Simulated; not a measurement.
Equation of state of beryllium, diamond

Theory: DFT, RPBE, plane waves (420 eV) with PAW, scalar-relativistic. The PAW files were generated under PBE, with cores re-solved for the functional.

The cell is scaled uniformly from the relaxed one, with fractional coordinates and shape fixed. Energies are extrapolated to zero smearing, pressures are those at the given smearing. Magnetic state: spin not included.

```csv
V (Å³/atom),E − E₀ (meV/atom),P (GPa)
13.284,33.6,6.59
13.888,13.9,3.99
14.492,3.2,1.82
15.096,0.0,0.00
15.700,3.0,-1.51
16.304,11.3,-2.79
16.908,23.9,-3.85
```

**Question.** Fit a third-order Birch-Murnaghan equation.

**Answer.** V₀ = 15.09 Å³/atom, B₀ = 41 GPa, B₀′ = 3.4.

Time and hardware: 7 timed runs behind this (RPBE equation of state) needed 0.53 to 0.73 s of wall time each (median 0.65 s), on 2 threads of Arm Neoverse V1. Shared hosts; development build.
